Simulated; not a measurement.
Level of theory: DFT PBE, scalar-relativistic, plane waves, PAW. Settings: cutoff 420 eV, Γ-centred meshes spaced at most about 0.3 Å⁻¹, and about 0.25 Å⁻¹ or finer for metals (2π included), Gaussian smearing. No spin polarisation in the final relaxations.

All energies are static (0 K, no zero-point motion). All come from trial cells, and lower structures may exist.

Question: Which of these relaxed structures of SiB3W is the lowest in energy?
1.

```xyz
5
Lattice="4.3153 0.0000 0.0000 -2.1577 3.7372 0.0000 0.0000 0.0000 4.7858" Properties=species:S:1:pos:R:3 pbc="T T T"
Si    0.0000    0.0000    2.3929
B     2.1577    0.0000    0.0000
B    -1.0788    1.8686    0.0000
B     1.0788    1.8686    0.0000
W     0.0000    0.0000    0.0000
```

2.

```xyz
5
Lattice="3.5463 0.0000 0.0000 -1.7732 3.0712 0.0000 0.0000 0.0000 4.7996" Properties=species:S:1:pos:R:3 pbc="T T T"
Si    0.0000    2.0475    0.0000
B     1.7732    1.0237    3.9237
B     1.7732    1.0237    0.8758
B     0.0000    2.0475    2.3998
W     0.0000    0.0000    2.3998
```

3.

```xyz
10
Lattice="3.9045 0.0000 0.0000 0.0414 4.3998 0.0000 0.1971 1.5771 6.6272" Properties=species:S:1:pos:R:3 pbc="T T T"
Si    3.8534    3.0925    3.0452
Si    3.8111    0.7004    0.3960
B     1.0428    1.8435    1.7354
B     3.9455    5.2786    4.6805
B     3.9658    4.0131    5.7745
B     3.8736    0.7664    2.8580
B     0.0781    2.9549    0.7473
B     3.9196    2.5239    4.9830
W     1.9753    4.1157    1.8336
W     1.9393    1.6070    3.7688
```

Answer: 3. It has space group P1 (No. 1); the next, 1, with space group P6/mmm (No. 191), lies 0.41 eV/atom higher. The shortest distance is 1.67 Å (B–B) in the lowest and 2.16 Å (B–W and B–B) in the next. The lowest holds B–B nets (shortest 1.67 Å); in the next the shortest B–B distance is 2.16 Å, near bonding range too. Even the lowest lies +0.37 eV/atom against the elements.

Spin–orbit coupling, which can matter for W, is left out. A magnetic state wasn't ruled out in cells without spin, among them P6/mmm, P-6m2. Cells relaxed within their symmetry can be saddle points. Some structure types and database cells were kept out of the candidates from the start, so a known form may be missing.

Timing: 3 of the runs behind this (PBE cell relaxation; inputs of 5 to 10 atoms) took 22 s to 12 min of wall time each, on one thread of Arm Neoverse V2. Launch command: `dft run input.yaml --threads 1 --pin off --max-ram 2560MiB --backend cpu --events-out ev --progress --plain --runs-dir out`. The hosts were shared with other jobs. The program was a development build.
